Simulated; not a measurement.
## Li2P: rattling a relaxed structure

All numbers below come from an electronic-structure code, DFT PBE, scalar-relativistic, plane waves, PAW. Cutoff 420 eV; k points 20×20×20 on the computed 3-atom cell (Γ-centred); Gaussian smearing, width 0.10 eV; no spin polarisation.

The cell below (3 atoms, Immm (No. 71)) is relaxed within its symmetry. It is a trial structure, and others of Li2P can lie lower.

```xyz
3
Lattice="-1.3894 1.9458 3.7443 1.3894 -1.9458 3.7443 1.3894 1.9458 -3.7443" Properties=species:S:1:pos:R:3 pbc="T T T"
Li    0.0000    0.0000    2.5507
Li    0.0000    0.0000    4.9378
P     0.0000    0.0000    0.0000
```

For the test a repeat of it with 6 atoms was strained at random by about 1.5 %, the atoms were moved at random (σ = 0.15 Å), and all was relaxed without symmetry on a coarse k mesh with 0.1 eV smearing.

For metals, differences of a few meV/atom aren't resolved.

(1) Does it come back?

Answers

(1) It doesn't return. The energy falls by 13 meV/atom on that mesh, the volume changes by +1.9 %, and the end has space group C2/m (No. 12) at a loose tolerance. Relaxed again on a k mesh of 10×10×8, the new structure lies 10 meV/atom below the first. Space group C2/m (No. 12), monoclinic, a = 4.842 Å, b = 7.470 Å, c = 4.831 Å, β = 109.2°. Li is coordinated by 1 Li at 2.38 Å, 5 P at 2.55–2.78 Å and 6 Li at 2.70–2.85 Å; P has 1 P at 2.38 Å and 10 Li at 2.55–2.78 Å.

```cif
data_structure
_symmetry_space_group_name_H-M 'C2/m'
_symmetry_Int_Tables_number 12
_cell_length_a 4.8420
_cell_length_b 7.4703
_cell_length_c 4.8312
_cell_angle_alpha 90.000
_cell_angle_beta 109.195
_cell_angle_gamma 90.000
_cell_volume 165.04
loop_
_atom_site_label
_atom_site_type_symbol
_atom_site_symmetry_multiplicity
_atom_site_Wyckoff_symbol
_atom_site_fract_x
_atom_site_fract_y
_atom_site_fract_z
_atom_site_occupancy
Li1 Li 8 j 0.23811 0.15956 0.75415 1
P1 P 4 i 0.71221 0.00000 0.71284 1
```

Cost: 4 runs of about 3.8 core-minutes in all, on Intel Xeon 6975P-C (Granite Rapids) (shared hosts).